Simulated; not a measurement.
**Bands of BeBr2**

```
CELL_PARAMETERS angstrom
0.00000 3.24223 3.24223
3.24223 0.00000 3.24223
3.24223 3.24223 0.00000
ATOMIC_POSITIONS crystal
Be 0.00000 0.00000 0.00000
Br 0.25000 0.25000 0.25000
Br 0.75000 0.75000 0.75000
```

Atoms are numbered in the order listed.

The conventional cell has a = 6.484 Å, b = 6.484 Å, c = 6.484 Å, α = 90.00°, β = 90.00°, γ = 90.00°. Be (atom 1) is surrounded by 8 Br at 2.81 Å. Br (atom 2) is surrounded by 4 Be at 2.81 Å.

The cell was built from the fluorite type and relaxed in the same program, and has space group Fm-3m; it needn't be a known or the stable phase.

These are results of an electronic-structure code, DFT, PBE, all-electron LAPW, scalar-relativistic, not measurements.

Sampling and basis: a Γ-centred 12×12×12 k mesh, Fermi–Dirac smearing of 0.03 eV, basis error target 0.5 meV/atom, no spin polarisation.

Points in fractions of the reciprocal vectors of this cell: Γ (0, 0, 0), X (0.5, 0, 0.5), U (0.625, 0.25, 0.625), K (0.375, 0.375, 0.75), L (0.5, 0.5, 0.5), W (0.5, 0.25, 0.75). The path joins them by straight lines in the order Γ–X–U–K–Γ–L–W–X; legs that retrace an earlier one aren't tabulated. Energies are in eV from the top of the valence band.

Question: Metal or insulator at this level of theory?

Answer: An insulator or semiconductor: gap 0.24 eV, indirect from X (0.5, 0, 0.5) to Γ (so small a gap may close at points that the mesh and path miss).

Question: Tabulate bands 25 to 30, counted from the lowest band of the run, along the path.

Answer: 
| k (1/Å) | point | band 25 | band 26 | band 27 | band 28 | band 29 | band 30 |
| --- | --- | --- | --- | --- | --- | --- | --- |
| 0.00 | Γ | -1.53 | -1.53 | -1.53 | 0.24 | 2.72 | 2.72 |
| 0.24 |  | -2.70 | -1.37 | -1.37 | 0.94 | 2.55 | 3.18 |
| 0.48 |  | -2.03 | -1.03 | -1.03 | 1.28 | 2.64 | 4.28 |
| 0.73 |  | -0.70 | -0.70 | -0.69 | 1.08 | 3.16 | 5.28 |
| 0.97 | X | -0.55 | -0.55 | 0.00 | 0.98 | 3.44 | 5.62 |
| 1.05 |  | -0.65 | -0.60 | -0.01 | 1.03 | 3.55 | 5.54 |
| 1.14 |  | -0.89 | -0.73 | -0.05 | 1.20 | 3.83 | 5.35 |
| 1.23 |  | -1.23 | -0.93 | -0.10 | 1.45 | 4.22 | 5.12 |
| 1.31 | U | -1.61 | -1.18 | -0.18 | 1.75 | 4.61 | 4.90 |
| 1.46 |  | -2.29 | -0.91 | -0.29 | 1.94 | 4.56 | 4.80 |
| 1.61 |  | -3.13 | -0.63 | -0.47 | 2.06 | 4.35 | 4.90 |
| 1.76 |  | -2.29 | -0.91 | -0.29 | 1.94 | 4.56 | 4.80 |
| 1.90 | K | -1.61 | -1.18 | -0.18 | 1.75 | 4.61 | 4.90 |
| 2.16 |  | -2.65 | -2.06 | -0.52 | 2.29 | 4.22 | 4.65 |
| 2.42 |  | -2.88 | -2.85 | -0.95 | 1.98 | 3.42 | 3.79 |
| 2.68 |  | -2.36 | -1.95 | -1.34 | 1.14 | 2.89 | 2.90 |
| 2.93 | Γ | -1.53 | -1.53 | -1.53 | 0.24 | 2.72 | 2.72 |
| 3.14 |  | -2.04 | -1.68 | -1.68 | 0.96 | 2.90 | 2.92 |
| 3.35 |  | -2.71 | -2.06 | -2.06 | 1.96 | 3.47 | 3.47 |
| 3.56 |  | -3.13 | -2.49 | -2.49 | 2.55 | 4.18 | 4.18 |
| 3.77 | L | -3.26 | -2.72 | -2.72 | 2.79 | 4.56 | 4.56 |
| 3.94 |  | -3.24 | -2.21 | -1.99 | 2.64 | 4.57 | 4.65 |
| 4.11 |  | -3.19 | -1.35 | -1.12 | 2.32 | 4.53 | 4.80 |
| 4.29 |  | -3.13 | -0.63 | -0.47 | 2.06 | 4.35 | 4.90 |
| 4.46 | W | -3.11 | -0.34 | -0.24 | 1.96 | 4.26 | 4.93 |
| 4.58 |  | -2.32 | -0.40 | -0.17 | 1.77 | 4.50 | 4.54 |
| 4.70 |  | -1.51 | -0.48 | -0.08 | 1.39 | 4.08 | 4.99 |
| 4.82 |  | -0.83 | -0.53 | -0.02 | 1.09 | 3.64 | 5.44 |
| 4.94 | X | -0.55 | -0.55 | 0.00 | 0.98 | 3.44 | 5.62 |

Kohn–Sham gaps of semilocal functionals usually fall short of measured ones.

The run behind this (3 atoms in its input) took 21 s of wall time on one thread (processor not recorded). The program was a development build.
